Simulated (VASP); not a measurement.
# Ge (P4/mmm) in VASP: notebook, part 2 of 2

VASP 6.6.1.

**3. Relaxation of cell and atoms, PBE (random cell without symmetry)**

INCAR reads:

```
ALGO     = Normal         # electronic algorithm
EDIFF    = 1E-7           # SCF threshold, eV
EDIFFG   = -0.04          # ionic threshold
ENCUT    = 600            # plane-wave cutoff, eV
GGA      = PE             # functional
IBRION   = 2              # ionic algorithm
ISIF     = 3              # what is computed and relaxed
ISMEAR   = 0              # smearing method
LASPH    = T              # aspherical terms in the spheres
LCHARG   = F              # write CHGCAR
LREAL    = F              # projectors in reciprocal space
LWAVE    = F              # write WAVECAR
NELM     = 100            # most SCF steps
NSW      = 90             # ionic steps
PREC     = Accurate       # precision mode
SIGMA    = 0.1            # smearing width, eV
```

KPOINTS reads:

```
k-points
0
Gamma
  6 4 4
```

POSCAR reads:

```
Ge
1.0
    3.4847170554      0.0000000000      0.0000000000
   -0.9768078132      3.7534317323      0.0000000000
   -1.3462784194     -0.3058538494      4.0330886531
Ge
2
Direct
    0.1487958997      0.4230670875      0.3424498993
    0.4310395046      0.6737632756      0.7818605205
```

Potentials or basis: VASP PAW PBE potentials, release 64 (Ge_d).

Started as:

```
cat potpaw_PBE.64/Ge_d/POTCAR > POTCAR
mpirun -np 1 vasp_std > vasp.out
```

OUTCAR:

```text
EDIFF = 1E-7
   EDIFFG = -0.04
   ENCUT = 600
   GGA = PE
   IBRION = 2
   ISIF = 3
   ISMEAR = 0
   LASPH = T
   LREAL = F
   NELM = 100
   NSW = 90
   PREC = Accurate

 ion  position               nearest neighbor table
   1  0.149  0.423  0.342-   2 1.95
   2  0.431  0.674  0.782-   1 1.95

  LATTYP: Found a triclinic cell.
 ALAT       =     3.4847170554
 B/A-ratio  =     1.2232962581
 C/A-ratio  =     1.1129895657
 COS(alpha) =     0.0101041180
 COS(beta)  =     0.2518549616
 COS(gamma) =     0.3158171543

  Lattice vectors:

 A1 = (  -3.4847170554,   0.0000000000,   0.0000000000)
 A2 = (  -1.3462784194,  -0.3058538494,   4.0330886531)
 A3 = (  -0.9768078132,   3.7534317323,   0.0000000000)

Analysis of symmetry for initial positions (statically):
=====================================================================
 Subroutine PRICEL returns:
 Original cell was already a primitive cell.

 Routine SETGRP: Setting up the symmetry group for a
 triclinic supercell.

 Subroutine GETGRP returns: Found  2 space group operations
 (whereof  1 operations were pure point group operations)
 out of a pool of  2 trial point group operations.

The static configuration has the point symmetry C_1 .
 The point group associated with its full space group is S_2 .

Analysis of symmetry for dynamics (positions and initial velocities):
=====================================================================
 Subroutine PRICEL returns:
 Original cell was already a primitive cell.

 Routine SETGRP: Setting up the symmetry group for a
 triclinic supercell.

 Subroutine GETGRP returns: Found  2 space group operations
 (whereof  1 operations were pure point group operations)
 out of a pool of  2 trial point group operations.

The dynamic configuration has the point symmetry C_1 .
 The point group associated with its full space group is S_2 .

 Subroutine INISYM returns: Found  2 space group operations
 (whereof  1 operations are pure point group operations),
 and found     1 'primitive' translations

[... 134 lines left out ...]

 number of electron      27.9999999 magnetization

 Free energy of the ion-electron system (eV)
  ---------------------------------------------------
  ext. energy  EPLUGINS =         0.00000000
  ---------------------------------------------------
  free energy    TOTEN  =        -5.57371603 eV

  energy without entropy =       -5.56755570  energy(sigma->0) =       -5.57063587

------------------------ aborting loop because EDIFF is reached ----------------------------------------

  FORCE on cell =-STRESS in cart. coord.  units (eV):
  Direction    XX          YY          ZZ          XY          YZ          ZX
  --------------------------------------------------------------------------------------
  -------------------------------------------------------------------------------------
  Total       -1.7212467      0.7886858     14.9311060      0.7333355      8.0221040      1.5247041
  in kB      -52.2781123     23.9541506    453.4910801     22.2730400    243.6492402     46.3086725
  external PRESSURE =     141.7223728 kB  Pullay stress =       0.0000000 kB
[... 89 lines left out ...]
  FREE ENERGIE OF THE ION-ELECTRON SYSTEM (eV)
  ---------------------------------------------------
  free  energy   TOTEN  =        -7.1268494028 eV

  energy  without entropy=       -7.1176674208  energy(sigma->0) =       -7.12225841

 E-fermi :   4.1368     XC(G=0):  -9.8828

 val. band max:        4.1113765616   @ k =   0.1667   0.5000   0.2500
 cond. band min:       4.1659394737   @ k =  -0.1667  -0.2500   0.2500
 fundamental gap:      0.0545629121
 Fermi energy:         4.1368293817

 k-point     1 :       0.0000    0.0000    0.0000
  band No.  band energies     occupation
      1     -20.5407      2.00000
      2     -20.5363      2.00000
      3     -20.5189      2.00000
      4     -20.4901      2.00000
      5     -20.4709      2.00000
      6     -20.4658      2.00000
[... 493 lines left out ...]
     17       6.5338      0.00000
     18       8.9653      0.00000

 [... further k-points ...]

[... ionic steps 4 to 60 ...]

--------------------------------------- Ionic step       61  -------------------------------------------

 number of electron      27.9999999 magnetization

------------------------ aborting loop because EDIFF is reached ----------------------------------------
[... 67 lines left out ...]
--------------------------------------- Ionic step       63  -------------------------------------------

 number of electron      27.9999998 magnetization

 Free energy of the ion-electron system (eV)
  ---------------------------------------------------
  ext. energy  EPLUGINS =         0.00000000
  ---------------------------------------------------
  free energy    TOTEN  =        -8.53768741 eV

  energy without entropy =       -8.53575267  energy(sigma->0) =       -8.53672004

 E-fermi :   6.0719     XC(G=0): -10.9761

 val. band max:        6.0324116396   @ k =   0.5000  -0.0000   0.5000
 cond. band min:       6.0742368578   @ k =   0.0000   0.5000   0.0000
 fundamental gap:      0.0418252182
 Fermi energy:         6.0718871369

 k-point     1 :       0.0000    0.0000    0.0000
  band No.  band energies     occupation
      1     -18.6471      2.00000
      2     -18.6370      2.00000
      3     -18.5713      2.00000
      4     -18.5543      2.00000
      5     -18.5451      2.00000
      6     -18.4604      2.00000
[... 524 lines left out ...]
  FREE ENERGIE OF THE ION-ELECTRON SYSTEM (eV)
  ---------------------------------------------------
  free  energy   TOTEN  =        -8.5376874098 eV

  energy  without entropy=       -8.5357526714  energy(sigma->0) =       -8.53672004

 reached required accuracy - stopping structural energy minimisation
```

CONTCAR:

```text
Ge
   1.00000000000000
     3.6403318326820164   -0.2206406715731857    0.0051504068529250
    -1.2241769275405217    3.0827076447318262    0.5284878166388856
    -1.3782424606999222    0.4627487002567798    3.6770105806507796
  Ge
     2
Direct
     0.0402319481175799    0.3011248693183415    0.3135327046740915
     0.5396034561824191    0.7957054937816627    0.8107777151259059

  0.00000000E+00  0.00000000E+00  0.00000000E+00
  0.00000000E+00  0.00000000E+00  0.00000000E+00
```

It took 19 min on 1 thread of AMD EPYC 9R45 (Zen 5), shared host; peak memory 0.18 GiB.

Results:

```yaml
Free_energy: -8.5377 eV
Relaxed_volume: 19.78 Å³/atom
Relaxed_cell: a = 3.647 Å, b = 3.359 Å, c = 3.954 Å, α = 67.62°, β = 110.71°, γ = 114.78°
Space_group_after_relaxing_to_0.05_Å: P-1 (No. 2)
Energy_gained_by_relaxing: 1482.0 meV/atom
Ionic_steps: 63
Pressure_after_relaxing: 0.0 GPa
Largest_force_after_relaxing: 0.032 eV/Å
Band_gap_on_the_k_mesh: none (metal or under the smearing width)
```

Forces in eV/Å, atoms in the order of the input:
```
Ge   0.013 -0.018 -0.022
Ge  -0.013  0.018  0.022
```

Step by step:
```csv
step,energy change (eV),largest force (eV/Å),pressure (GPa),volume (Å³)
1,0.0000,10.8384,14.17,52.75
3,-1.5531,1.0993,-3.34,67.49
5,-1.9929,0.3423,-7.64,60.34
7,-2.1791,0.5652,-6.52,56.31
9,-2.4722,0.5026,-3.30,49.07
11,-2.5222,1.0332,-0.02,45.21
13,-2.6863,0.8204,3.27,40.54
15,-2.7657,0.3248,-1.39,42.63
17,-2.8390,0.2016,-0.46,41.09
19,-2.8432,0.2215,0.33,40.46
21,-2.8541,0.0709,-0.01,40.37
23,-2.8570,0.0753,-0.03,40.31
25,-2.8384,0.2471,0.81,39.56
27,-2.8699,0.1310,0.21,40.06
29,-2.8718,0.1215,0.15,40.03
31,-2.8722,0.1110,0.12,40.01
33,-2.8781,0.1186,0.09,40.03
35,-2.8888,0.1958,-0.01,40.10
37,-2.8962,0.1451,-0.13,40.12
39,-2.8992,0.1176,-0.12,40.09
41,-2.9114,0.1437,0.16,39.77
43,-2.9123,0.4091,0.86,39.26
45,-2.9077,0.4629,1.17,39.33
47,-2.9221,0.3961,0.71,39.37
49,-2.9390,0.1826,-0.64,40.01
51,-2.9435,0.1312,-0.62,39.96
53,-2.9444,0.1188,2.13,38.57
55,-2.9570,0.0611,0.42,39.37
57,-2.9595,0.0824,0.24,39.48
59,-2.9619,0.0903,-0.13,39.67
61,-2.9634,0.0554,0.12,39.53
63,-2.9640,0.0315,-0.01,39.56
```

Final structure:
```
Ge
1.0
     3.64033   -0.22064    0.00515
    -1.22418    3.08271    0.52849
    -1.37824    0.46275    3.67701
Ge
2
Cartesian
  -0.6543 1.0645 1.3122
  -0.1272 2.7091 3.4045
```

Levels at points of the mesh, in eV from the Fermi level:
| k point | band 11 | band 12 | band 13 | band 14 | band 15 | band 16 | band 17 | band 18 |
| --- | --- | --- | --- | --- | --- | --- | --- | --- |
| (0.00, 0.00, 0.00) | -12.81 | -1.85 | -1.84 | 0.41 | 2.65 | 5.32 | 6.23 | 6.69 |
| (0.50, 0.00, 0.00) | -9.39 | -9.36 | 0.28 | 0.33 | 2.77 | 2.79 | 3.64 | 3.75 |
| (0.00, 0.50, 0.00) | -8.76 | -8.68 | 0.00 | 0.11 | 1.04 | 1.07 | 2.92 | 3.02 |
| (0.50, 0.50, 0.00) | -8.79 | -5.56 | -4.92 | -2.65 | -2.24 | 3.19 | 7.44 | 8.70 |
| (0.00, 0.00, 0.50) | -9.96 | -9.90 | 1.78 | 1.83 | 3.30 | 3.37 | 4.82 | 4.88 |
| (0.50, 0.00, 0.50) | -9.18 | -5.76 | -5.61 | -4.17 | -0.04 | 4.36 | 8.94 | 10.35 |
| (0.00, 0.50, 0.50) | -8.78 | -5.60 | -5.16 | -3.30 | -1.51 | 3.41 | 7.40 | 9.44 |
| (0.50, 0.50, 0.50) | -8.40 | -8.28 | -0.31 | -0.31 | 0.55 | 0.69 | 1.90 | 1.98 |

Caveat: the k mesh is coarse (spacing up to 0.42 Å⁻¹), so the values aren't converged; the volume moved by over 15 % at a fixed basis, so the end points are rough.

**4. Single point, PBE**

This run uses another cell than the first one, of 19.97 Å³/atom, 0.752 times its volume.

INCAR reads:

```
SYSTEM = Ge
PREC = Accurate ; ENCUT = 520
EDIFF = 1E-6 ; ISMEAR = 0
SIGMA = 0.1 ; LREAL = .False.
LASPH = .True. ; NELM = 100
ALGO = Normal ; ISIF = 2
LWAVE = .False. ; LCHARG = .False.
GGA = PE ; NBANDS = 13
```

KPOINTS reads:

```
Automatic mesh
0
Gamma
  6 6 6
  0 0 0
```

POSCAR reads:

```
Ge
1.0
    1.6435610230      0.9489103991      2.1337321190
   -1.6435610230      0.9489103991      2.1337321190
    0.0000000000     -1.8978207981      2.1337321190
Ge
1
Direct
    0.0000000000      0.0000000000      0.0000000000
```

Started as:

```
cat potpaw_PBE.64/Ge_d/POTCAR > POTCAR
mpirun -np 1 vasp_std > vasp.out
```

It took 4.7 s on 1 thread of Intel Xeon Platinum 8488C (Sapphire Rapids), shared host; peak memory 0.13 GiB.

It converged, with:

```yaml
Free_energy: -4.1858 eV
Pressure: -0.2 GPa
Band_gap_on_the_k_mesh: none (metal or under the smearing width)
```

Levels at points of the mesh, in eV from the Fermi level:
```csv
k point,band 4,band 5,band 6,band 7,band 8,band 9,band 10,band 11
"(0.00, 0.00, 0.00)",-24.48,-24.48,-12.60,7.20,7.20,9.27,11.82,11.82
"(0.50, 0.00, 0.00)",-24.49,-24.43,-8.37,-5.28,7.17,8.09,11.78,12.65
"(0.50, 0.50, 0.00)",-24.45,-24.41,-5.40,-3.81,0.66,4.82,5.61,9.46
"(0.50, 0.50, 0.50)",-24.42,-24.42,-4.85,-3.99,4.01,4.01,8.53,10.29
```

Caveat: the k mesh is coarse (spacing up to 0.40 Å⁻¹), so the values aren't converged.

**5. Overview**

```tsv
task	cell	k mesh	cutoff (eV)	mesh quality	gap on the mesh (eV)	pressure (GPa)	relaxed volume (Å³/atom)
relaxation of cell and atoms	relaxed	6 × 6 × 6	600	not flagged	none	0.2	19.81
relaxation of cell and atoms	relaxed from: random cell without symmetry	6 × 4 × 4	600	coarse	none	0.0	19.78
single point	R-3m, 19.97 Å³/atom	6 × 6 × 6	520	coarse	none	-0.2	-
```

Alike in all rows: level PBE; potentials or basis VASP PAW PBE potentials, release 64 (Ge_d); no spin polarisation; smearing gaussian 0.1 eV.

Caveats: some runs use coarse meshes; the volume moved by over 15 % at a fixed basis, so the end points are rough (some runs).

Total energies depend on the potentials used, so only differences within one code and one set of settings carry meaning.
